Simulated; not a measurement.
Structures of Ga3As: which is lowest?

Plane-wave DFT with scalar-relativistic PAW potentials, cutoff 420 eV, Γ-centred meshes chosen by cell and gap, Gaussian smearing with energies taken to zero width. Every cell was relaxed (cell and atoms) in a run of its own, within the symmetry of its start. Functional: PBE.

Relaxed structures (starts from databases or built by putting these elements on another compound's sites):
A. I4/mmm, 4 atoms in the computed cell, a = 4.340 Å, c = 8.308 Å; sites (symmetry × multiplicity) Ga -4m2 × 4 + 4/mmm × 2, As 4/mmm × 2; start: built
B. P6_3/mmc, 8 atoms in the computed cell, a = 4.769 Å, c = 8.605 Å; sites (symmetry × multiplicity) Ga -6m2 × 2 + 3m. × 4, As -6m2 × 2; start: built
C. Fm-3m, 4 atoms in the computed cell, a = 6.775 Å; sites (symmetry × multiplicity) Ga -43m × 8 + m-3m × 4, As m-3m × 4; start: built
D. P6_3/mmc, 8 atoms in the computed cell, a = 6.192 Å, c = 4.754 Å; sites (symmetry × multiplicity) Ga mm2 × 6, As -6m2 × 2; start: built

**Question.** Rank them by energy. Could pressure change the order?

**Answer.**
| structure | group | E − E(lowest) (meV/atom) | V (Å³/atom) | gap on mesh (eV) |
| --- | --- | --- | --- | --- |
| D | P6_3/mmc | 0.0 | 19.73 | 0.00 |
| A | I4/mmm | 13.1 | 19.56 | 0.00 |
| C | Fm-3m | 37 | 19.44 | 0.00 |
| B | P6_3/mmc | 86 | 21.19 | 0.00 |

D is lowest, 13 meV/atom under A. The two lowest differ in volume by under 3 %, too little for a first-order estimate of what pressure does to that pair (other pairs aren't weighed here); with rigid cells even 3 % in favour of the higher one would need about 4 GPa. Other structures may lie lower than all of these, and vibrations aren't counted.

Run times: 4 timed runs behind this (PBE cell relaxation; inputs of 4 to 8 atoms) took 11 s to 6.7 min of wall time each, on one thread of Intel Xeon 6975P-C (Granite Rapids) or Intel Xeon Platinum 8259CL (Skylake/Cascade Lake). Launch command: `dft run input.yaml --threads 1 --pin off --max-ram 2560MiB --backend cpu --events-out ev --progress --plain --runs-dir out`. The hosts were shared, and the program was a development build.
